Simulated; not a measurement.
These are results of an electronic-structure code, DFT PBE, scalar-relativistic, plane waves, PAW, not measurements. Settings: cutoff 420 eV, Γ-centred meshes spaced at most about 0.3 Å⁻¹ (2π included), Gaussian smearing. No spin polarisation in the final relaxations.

Temperature and zero-point effects are left out. All come from trial cells, and lower structures may exist.

**Question.** Which of these relaxed structures of Sn₂GeO₃ is the lowest in energy?
A.

Space group Pmn2_1 (No. 31). a = 3.498 Å, b = 14.898 Å, c = 4.189 Å, α = 90.00°, β = 90.00°, γ = 90.00°
```
atom  site  symmetry       x       y       z
  Sn    2a       m.. 0.0000  0.9031  0.0070
  Sn    2a       m.. 0.0000  0.2528  0.0080
  Ge    2a       m.. 0.0000  0.5677  0.9274
   O    2a       m.. 0.0000  0.8366  0.5070
   O    2a       m.. 0.0000  0.1862  0.5067
   O    2a       m.. 0.0000  0.4992  0.5439
```

B.

Space group P4/nmm:1 (No. 129). a = 3.792 Å, b = 3.792 Å, c = 14.703 Å, α = 90.00°, β = 90.00°, γ = 90.00°
| atom | site | symmetry | x | y | z |
| --- | --- | --- | --- | --- | --- |
| Sn | 2c | 4mm | 0.0000 | 0.5000 | 0.0808 |
| Sn | 2c | 4mm | 0.0000 | 0.5000 | 0.4077 |
| Ge | 2c | 4mm | 0.0000 | 0.5000 | 0.7395 |
| O | 4f | 2mm. | 0.0000 | 0.0000 | 0.6728 |
| O | 2a | -4m2 | 0.0000 | 0.0000 | 0.0000 |

**Answer.** A. It has space group Pmn2_1 (No. 31); the next, B, with space group P4/nmm (No. 129), lies 12 meV/atom higher. Counting O atoms around Ge and Sn (those within 1.25 times the shortest such distance or 1.15 times the sum of covalent radii), the lowest has Sn 4, Ge 3 and the next has Sn 4, Ge 4.

Weakly bound directions are ill-defined at this level, which has no dispersion term (Pmn2_1, P4/nmm), and this can change margins and order among such cells. Cells relaxed within their symmetry can be saddle points. Some candidate types were left out of the draw beforehand, so a known form may be missing.

Cost: of two of the runs behind this (PBE cell relaxation; inputs of 12 atoms), the shorter needed 3.4 min of wall time and the longer 7.4 min, on one thread of Intel Xeon at 2.7 GHz. Launch command: `dft run input.yaml --threads 1 --pin off --max-ram 2560MiB --backend cpu --events-out ev --progress --plain --runs-dir out`. The hosts were shared, and the program was a development build.
